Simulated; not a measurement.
**Which arrangement of a defect in cubic perovskite KMgF3 is lowest?**

Calculated with an electronic-structure code (density functional theory, PAW, plane waves); no spin–orbit coupling unless a column names it. Supercell K8Mg8F24Si, charge −1, a = 7.983 Å, b = 7.983 Å, c = 7.983 Å, α = 90.00°, β = 90.00°, γ = 90.00°, the single k point (¼, ¼, ¼). All starts hold the same atoms, so total energies compare directly. Each was relaxed with PBEsol in a fixed cell; other functionals are single points on PBEsol atoms.

Starts (places in fractions of the cell):
- start 1: Si started on a F site and F started in the widest void, 3.46 Å apart at the start at (0.250, 0.250, 0.500; 0.500, 0.500, 0.250)
- start 2: an added Si started as a split pair with a F atom at (0.250, 0.250, 0.500)
- start 3: Si started in the widest void at (0.500, 0.750, 0.500)
- start 4: Si started on a Mg site and Mg started in the widest void, 2.82 Å apart at the start at (0.250, 0.250, 0.250; 0.500, 0.250, 0.500)
- start 5: Si started midway between two neighbours at (0.375, 0.375, 0.500)
- start 6: an added Si started as a split pair with a Mg atom at (0.250, 0.250, 0.250)
- start 7: Si started at a second open point at (0.250, 0.500, 0.500)

**Question.** Which start is likely to end lowest, and by about how much?

**Answer.** PBEsol: start 2, start 5, start 6 (one structure), by 0.67 eV over the next; HSE06: start 2, start 5, start 6 (one structure), by 0.71 eV over the next.

| start | PBEsol energy above the lowest (eV) | HSE06 energy above the lowest (eV) | moment (μB, PBEsol) | nearest atoms at the end (Å) |
| --- | --- | --- | --- | --- |
| start 1 | 0.67 | 0.71 | 1.0 | F 1.83, Mg 2.36, Mg 2.48, F 2.75 |
| start 2 | 0.01 | 0.01 | 1.0 | F 1.76, Mg 2.34, Mg 2.34, K 2.80 |
| start 3 | 1.03 | 1.20 | 3.0 | F 2.57, F 2.57, F 2.57, F 2.57 |
| start 4 | 4.04 | 4.46 | 1.0 | F 1.92, F 2.33, Mg 2.57, F 2.67 |
| start 5 | 0.01 | 0.01 | 1.0 | F 1.76, Mg 2.34, Mg 2.34, K 2.80 |
| start 6 | 0.00 | 0.00 | 1.0 | F 1.76, Mg 2.34, Mg 2.34, K 2.80 |
| start 7 | 1.03 | 1.20 | 3.0 | F 2.57, F 2.57, F 2.57, F 2.57 |

The functionals agree on the lowest. By HSE06 the Boltzmann weight of the second against the lowest is about 0.0003 at 1000 K, before site counts and vibrations. In start 1, start 2, start 4, start 5, start 6 an atom moved over 1.2 Å, so the end is another structure than the start's name says. The ends differ in spin, and semilocal functionals are unreliable for the order of spin states.

Nearest atoms count from the first placed atom, else from the first vacant site. Each end is a point of small forces, not tested as a minimum, and a lower structure may exist that no start reached. The ideal cubic host may itself distort, and open points of one kind can be equal by symmetry.

Wall times with 41 atoms in the input: PBEsol relaxation (7 runs), 13 s to 2.4 min each on 8 threads, plus one NVIDIA GB200 GPU for one of the runs; HSE06 single point (7 runs), 10 s to 3.1 min each on 8 threads, plus one NVIDIA GB200 GPU for one of the runs. They ran on 8 threads of various AMD EPYC, Arm Neoverse and Intel Xeon processors, plus one NVIDIA GB200 GPU for 2 of the runs. Launch command of the longest: `dft run in.yaml --threads 8 --pin off --max-ram 13300MiB --runs-dir r --events-out ev --progress --plain`. Each time covers all that its run computed. The machines were shared, so the times are rough. The program was a development build.
